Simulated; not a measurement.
**Calculated with an electronic-structure code: SnSe, settings compared**

Launch command:

```bash
dft run input.yaml --threads 1 --pin off --max-ram 2560MiB --backend cpu --events-out ev --progress --plain --runs-dir out
```

input.yaml:

```yaml
crystal:
  lattice:
    - [7.511155, 0.0, 0.0]
    - [0.0, 4.000615, 0.0]
    - [0.0, 0.0, 5.80792]
  atoms:
    - { symbol: Sn, position: [0.0703, 0.25, 0.8267] }
    - { symbol: Sn, position: [0.4297, 0.75, 0.3267] }
    - { symbol: Sn, position: [0.5703, 0.25, 0.6733] }
    - { symbol: Sn, position: [0.9297, 0.75, 0.1733] }
    - { symbol: Se, position: [0.1716, 0.25, 0.37428] }
    - { symbol: Se, position: [0.3284, 0.75, 0.87428] }
    - { symbol: Se, position: [0.6716, 0.25, 0.12572] }
    - { symbol: Se, position: [0.8284, 0.75, 0.62572] }
  symmetry: { tolerance: 0.0003 }
kpoints:
  mp_grid: { grid: [3, 5, 3], shift: [0, 0, 0] }
magnetization:
  spin_polarized: false
scf:
  occupations: { method: fermi_dirac }
hamiltonian:
  pseudopotentials: { kind: paw }
  xc: r2scan
basis:
  ecutwfc: 500
output:
  forces: true
  stress: true
  eigenvalues: true
relax:
  max_steps: 40
  cell: {}
```

Origin of the cell: a known structure type with other elements, at an estimated volume, so it need not be a known compound.

The smearing width isn't typed, so it takes its default of 0.1 eV.

Output of this run (shortened):

```
SCF iter   1: F=—  HF=-46068.722385 eV  Δρ=6.30e-3  dr2=7.38e-2  dr2_τ=1.94e-2  defer=5
SCF iter   2: F=—  HF=-46068.865376 eV  Δρ=4.01e-3  dr2=3.67e-2  dr2_τ=2.53e-4  defer=20
SCF iter   3: F=—  HF=-46068.864776 eV  Δρ=1.39e-3  dr2=3.95e-3  dr2_τ=6.68e-5  defer=20
SCF iter   4: F=—  HF=-46068.865099 eV  Δρ=3.91e-4  dr2=1.12e-4  dr2_τ=5.89e-6  defer=20
SCF iter   5: F=—  HF=-46068.865153 eV  Δρ=9.95e-5  dr2=2.09e-5  dr2_τ=8.47e-7  defer=20
SCF iter   6: F=—  HF=-46068.865142 eV  Δρ=2.47e-5  dr2=9.91e-7  dr2_τ=2.31e-8  defer=20
SCF iter   7: F=—  HF=-46068.865142 eV  Δρ=1.01e-5  dr2=1.71e-7  dr2_τ=2.17e-9  defer=20
SCF iter   8: F=-46068.865143 eV  HF=-46068.865143 eV  Δρ=2.42e-6  dr2=1.15e-8  dr2_τ=2.21e-10
relax step   1: F+E_penalty+E_count = -46068.865143 eV  Δ(F+E_penalty+E_count) = +0.000e0 eV  max|allowed force component| = 7.247e-1 eV/Å  Δτ_max = 0.0000 Å  P = +13.291 GPa  Ω = 174.524 Å³ […]
relax step   2: F+E_penalty+E_count = -46070.263881 eV  Δ(F+E_penalty+E_count) = -1.399e0 eV  max|allowed force component| = 3.553e-1 eV/Å  Δτ_max = 0.1016 Å  P = +2.368 GPa  Ω = 200.183 Å³ […]
relax step   3: F+E_penalty+E_count = -46070.460535 eV  Δ(F+E_penalty+E_count) = -1.967e-1 eV  max|allowed force component| = 2.361e-1 eV/Å  Δτ_max = 0.0800 Å  P = +0.682 GPa  Ω = 208.495 Å³ […]
relax step   4: F+E_penalty+E_count = -46070.570483 eV  Δ(F+E_penalty+E_count) = -1.099e-1 eV  max|allowed force component| = 1.138e-1 eV/Å  Δτ_max = 0.1409 Å  P = +0.302 GPa  Ω = 217.411 Å³ […]
relax step   5: F+E_penalty+E_count = -46070.594126 eV  Δ(F+E_penalty+E_count) = -2.364e-2 eV  max|allowed force component| = 1.237e-1 eV/Å  Δτ_max = 0.0448 Å  P = -0.038 GPa  Ω = 220.958 Å³ […]
[… 2 lines left out …]
relax step   8: F+E_penalty+E_count = -46070.654545 eV  Δ(F+E_penalty+E_count) = -4.952e-3 eV  max|allowed force component| = 7.863e-3 eV/Å  Δτ_max = 0.0344 Å  P = +0.060 GPa  Ω = 222.651 Å³ […]
relax step   9: F+E_penalty+E_count = -46070.655266 eV  Δ(F+E_penalty+E_count) = -7.203e-4 eV  max|allowed force component| = 1.786e-3 eV/Å  Δτ_max = 0.0169 Å  P = +0.010 GPa  Ω = 223.229 Å³ […]
relax step  10: F+E_penalty+E_count = -46070.662284 eV  Δ(F+E_penalty+E_count) = -7.018e-3 eV  max|allowed force component| = 2.313e-3 eV/Å  Δτ_max = 0.0000 Å  P = +0.031 GPa  Ω = 223.229 Å³  stress off target by 5.54e-2 GPa […]
relax step  11: F+E_penalty+E_count = -46070.662415 eV  Δ(F+E_penalty+E_count) = -1.307e-4 eV  max|allowed force component| = 2.239e-3 eV/Å  Δτ_max = 0.0050 Å  P = +0.007 GPa  Ω = 223.590 Å³ […]
relax step  12: F+E_penalty+E_count = -46070.662427 eV  Δ(F+E_penalty+E_count) = -1.260e-5 eV  max|allowed force component| = 2.239e-3 eV/Å  Δτ_max = 0.0000 Å  P = +0.007 GPa  Ω = 223.590 Å³  stress off target by 1.14e-2 GPa […]
SCF 12 converged in 4 iterations: F = -46070.662427 eV  dr2 = 1.85e-11
basis re-selected at this cell: Δ(F+E_penalty+E_count) = -1.260e-5 eV, ΔP = +0.000 GPa vs the last step (what re-selecting the basis moved, of the pressure what is left beyond the Pulay corre […]
SCF converged after 4 iterations
Free energy (F): -46070.662427 eV
Harris-Foulkes:  -46070.662427 eV  (|F-HF|=3.20e-10)
Internal energy: -46070.661502 eV  (E = F + TS)
E sigma→0 (E₀):  -46070.661965 eV
Entropy (-TS):   -0.000925 eV (-0.116 meV/atom)
Fermi energy:    8.900347 eV
--- Per-component energies (eV) ---
  E_band       = -2039.970780
  E_kinetic    = 1214.671106
  E_local      = -13679.466975  (includes V_loc(G=0)·N_el)
  E_nonlocal   = -2514.414000
  E_hartree    = 7171.748699
  E_xc         = -1894.789517
  E_vxc        = -842.399649  (∫ρ·V_xc dr)
  E_paw        = -24325.094548  (= ΣΔE_a)
  E_vpaw       = -608.640012  (= ΣTr[D̂ρ^β])
  E_aug_tail   = -0.000831  (compensation charges beyond the density's cutoff)
  E_vtau       = 46.782101  (kinetic-family band-sum trace: ∫τ·v_τ [+ j·A + Jᵃ·Aᵃ] dr)
  E_ewald      = -12039.197633
  E_core_change = -4.117802  (= ΣΔE_core)
  E_smearing   = -0.000925  (= −TS)
  Σ components = -46070.662427   (vs F -46070.662427, Δ=0.00e0)
--- Forces (eV/Å), atoms counted from 1 ---
  atom   1  Sn     0.001782    -0.000000     0.000012
  atom   2  Sn    -0.001782     0.000000     0.000012
  atom   3  Sn     0.001782    -0.000000    -0.000012
  atom   4  Sn    -0.001782     0.000000    -0.000012
  atom   5  Se     0.002239    -0.000000     0.001028
  atom   6  Se    -0.002239     0.000000     0.001028
  atom   7  Se     0.002239    -0.000000    -0.001028
  atom   8  Se    -0.002239     0.000000    -0.001028
  max |Σ_I F_I| component: 8.67e-19 eV/Å
--- Stress (GPa, compression-positive) ---
        0.002285      -0.000000      -0.000000
       -0.000000       0.007543       0.000000
       -0.000000       0.000000       0.011428
  P = ⅓ Tr σ = 0.0071 GPa (0.071 kbar)
--- Relaxed structure (10 steps of the walk, 9 accepted, 2 SCFs on fresh bases) ---
  F+E_penalty+E_count = -46070.662427 eV   max|allowed force component| = 2.239e-3 eV/Å   (the final SCF, on the basis selected at the relaxed cell)
  cell:  # Å, volume = 223.5899 Å³
    - [8.770559, 0.0, -9.887e-17]
    - [0.0, 4.104307, 0.0]
    - [-7.645e-17, 0.0, 6.211337]
  atoms:
    - { symbol: Sn, position: [0.120973, 0.250000, 0.825003] }
    - { symbol: Sn, position: [0.379027, 0.75, 0.325003] }
    - { symbol: Sn, position: [0.620973, 0.250000, 0.674997] }
    - { symbol: Sn, position: [0.879027, 0.75, 0.174997] }
    - { symbol: Se, position: [0.169378, 0.250000, 0.383425] }
    - { symbol: Se, position: [0.330622, 0.75, 0.883425] }
    - { symbol: Se, position: [0.669378, 0.250000, 0.116575] }
    - { symbol: Se, position: [0.830622, 0.75, 0.616575] }
```

The same input was run again with these changes:

1. `scf.convergence.dr2_threshold` default → 1.0e-06; `scf.mixing.algorithm` default → msr1; `scf.mixing.beta` default → 0.3; `scf.lower_state_search` default → standard
2. `basis.ecutwfc` 500 → "550 eV"; `scf.lower_state_search` default → standard
3. `basis.ecutrho_ratio` default → 8; `scf.mixing.preconditioner` default → kerker; `crystal.symmetry` { tolerance: 0.0003 } → { detect: false }
4. `scf.max_iter` default → [1, 2]

| run | end | SCF iterations | volume (Å³/atom) | max force component (eV/Å) | moment (μB) | ΔE(σ→0) (meV/atom) |
| --- | --- | --- | --- | --- | --- | --- |
| base | converged | 89 | 27.95 | 0.002 | – | 0 |
| 1 | converged | 83 | 27.95 | 0.002 | – | 0.00 |
| 2 | converged | 85 | 27.92 | 0.002 | – | -0.09 |
| 3 | cut by time | 72 | – | – | – | – |
| 4 | input refused | 0 | – | – | – | – |

Energies are compared only where functional, datasets, charge and starting cell are the same.

Caveats of the base run: no dispersion correction, so spacings can come out too large where layers or molecules are weakly bound; the relaxation held the start's symmetry, so the end may be a saddle point.

Run 1: the SCF threshold is loose for forces; the end state was compared with a single point and may differ.
Run 2: the end state was compared with a single point and may differ.

Time of the base run: 4.5 min on 1 thread of Intel(R) Xeon(R) Platinum 8259CL CPU @ 2.50GHz (Skylake/Cascade Lake) (shared host), peak memory 1 GiB, from the program's own first density.
